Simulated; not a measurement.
Relaxing cobalt (bcc)

Method: DFT, RPBE, plane waves (420 eV) with PAW, scalar-relativistic. The PAW files were generated under PBE, with cores re-solved for the functional.

k-point mesh 16×16×16, Fermi-Dirac smearing 0.05 eV, starting moments 1.70 μB. Cell and atoms relax.

Starting structure:

```yaml
crystal:
  lattice:
    - [-1.4041371717, 1.4041371717, 1.4041371717]
    - [1.4041371717, -1.4041371717, 1.4041371717]
    - [1.4041371717, 1.4041371717, -1.4041371717]
  atoms:
    - { symbol: Co, position: [0.0, 0.0, 0.0], spin: 1.7 }
hamiltonian:
  xc: rpbe
  pseudopotentials:
    kind: paw
    paw:
      Co: "pseudopotentials/Co.paw"
basis:
  ecutwfc: 420
  fft_grid_basis: typed
kpoints:
  mp_grid: { grid: [16, 16, 16], shift: [0, 0, 0] }
magnetization:
  spin_polarized: true
scf:
  occupations: { method: fermi_dirac, width: 0.05 }
relax:
  max_steps: 60
  f_tol: 0.01
  cell: {}
output:
  write_density: true
  write_potential: true
  elf: true
  volumetric_format: npy
```

Question: The pressure at the start is 6.6 GPa. By how much does the volume change?

Answer: From 11.07 to 11.45 Å³ per atom, 3.4 %. The final cell has a = 2.840 Å.

Question: How much energy does the relaxation gain?

Answer: 7.6 meV per atom.

Question: Which magnetic state does it end in?

Answer: ferromagnetic, net 1.81 μB per atom; moments 1.89 μB.

Cost: the RPBE relaxation behind this needed 16 s of wall time on 2 threads (processor not recorded). The program was a development build.
